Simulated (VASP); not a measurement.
Li16PO7 (a cell with a defect), 24 atoms in the cell. The cell holds a defect, 24 atoms: a = 6.581 Å, b = 6.581 Å, c = 6.581 Å, α = 60.00°, β = 60.00°, γ = 60.00°. 

```yaml
Program: VASP 6.6.1
Task: electric field gradients
Functional: r2SCAN
Potentials_or_basis: VASP PAW PBE potentials, release 64 (Li_sv, P, O)
Cutoff: 520 eV
k_mesh: 4 × 4 × 4
Occupations: fermi-dirac, width 0.01 eV
Spin: no spin polarisation
Dipole_correction: no
Charge: -1
Further_INCAR_settings: LREAL = Auto; ALGO = Normal; EDIFF = 1e-08; NBANDS = 66; NELECT = 96.0
```

Potentials or basis: VASP PAW PBE potentials, release 64 (Li_sv, P, O).

Run with:

```bash
$ cat potpaw_PBE.64/Li_sv/POTCAR potpaw_PBE.64/P/POTCAR potpaw_PBE.64/O/POTCAR > POTCAR
$ cp INCAR.step1 INCAR
$ mpirun -np 1 vasp_std > vasp.out
$ cp INCAR.step2 INCAR
$ mpirun -np 1 vasp_std > vasp.out
```

Hardware: 1 thread of Intel(R) Xeon(R) Platinum 8488C (Sapphire Rapids), on a shared host.

How long does it take, and how much memory?

It took 13 min on 1 thread of Intel(R) Xeon(R) Platinum 8488C (Sapphire Rapids), with other jobs on the host, peak memory 0.42 GiB. Counts: scf iterations 28, k points 8.
